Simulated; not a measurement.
All numbers below come from DFT PBE, scalar-relativistic, plane waves, PAW. Settings: cutoff 420 eV, Γ-centred meshes spaced at most about 0.3 Å⁻¹, and about 0.25 Å⁻¹ or finer for metals (2π included), Gaussian smearing. No spin polarisation.

Each guess is relaxed in cell and atoms at zero pressure, on a coarse mesh first where it starts far from rest and then on a converged one. The steps can't lower the symmetry of the start, but it can rise. Energies are static (0 K, no zero-point motion).

Two unrelaxed guesses for Si₅Sn:

A.

```xyz
6
Lattice="3.9266 0.0000 0.0000 -1.9633 3.4005 0.0000 0.0000 0.0000 8.3401" Properties=species:S:1:pos:R:3 pbc="T T T"
Si    1.9633    0.0000    4.1700
Si   -0.9817    1.7003    4.1700
Si    0.9817    1.7003    4.1700
Si    0.0000    0.0000    7.0212
Si    0.0000    0.0000    1.3188
Sn    0.0000    0.0000    4.1700
```

B.

```xyz
6
Lattice="2.9054 0.0000 0.0000 0.0000 4.1088 0.0000 0.0000 0.0000 8.7162" Properties=species:S:1:pos:R:3 pbc="T T T"
Si    0.0000    0.0000    0.0000
Si    1.4527    2.0544    1.4527
Si    0.0000    0.0000    2.9054
Si    0.0000    0.0000    5.8108
Si    1.4527    2.0544    7.2634
Sn    1.4527    2.0544    4.3581
```

**Question.** Which guess leads to the lower structure, and by how much?

**Answer.** B ends lower, by 0.93 eV/atom. A: P6/mmm at 18.6 Å³/atom → P6/mmm at 33.3 Å³/atom; B: Pmmm at 17.3 Å³/atom → Pmmm at 17.1 Å³/atom. Counting Si atoms around Sn (those within 1.25 times the shortest such distance or 1.15 times the sum of covalent radii; the shortest distance is added where it is long for a bond), the end of A has Sn 8 and the end of B has Sn 10 from 3.2 Å. End of A. Conventional cell: a = 5.533 Å, c = 7.538 Å. Around Si on a site of symmetry mmm lie 2 Sn at 2.77 Å and 4 Si at 2.77 Å; Si on a site of symmetry 6mm is surrounded by 1 Si at 2.18 Å and 1 Sn at 2.68 Å; around Sn lie 8 Si at 2.68–2.77 Å. End of B. Conventional cell: a = 3.307 Å, b = 3.365 Å, c = 9.199 Å. Si on a site of symmetry mm2 has 5 Si at 2.49–2.62 Å and 4 Sn at 3.16 Å; Si on a second site of symmetry mm2 has 9 Si at 2.62–2.71 Å, 1 Sn at 3.26 Å and 4 Si at 3.31–3.36 Å; Sn is surrounded by 10 Si at 3.16–3.26 Å and 4 Sn at 3.31–3.36 Å; 1 more site not described.

Ends held by symmetry can be saddle points. Neither end is the lowest form computed: that has space group P-3m1 (No. 164) and lies 120 meV/atom below the better end. Even the lowest of the cells shown lies +0.45 eV/atom against the elements. Some candidate types were left out of the draw beforehand, so a known form may be missing.
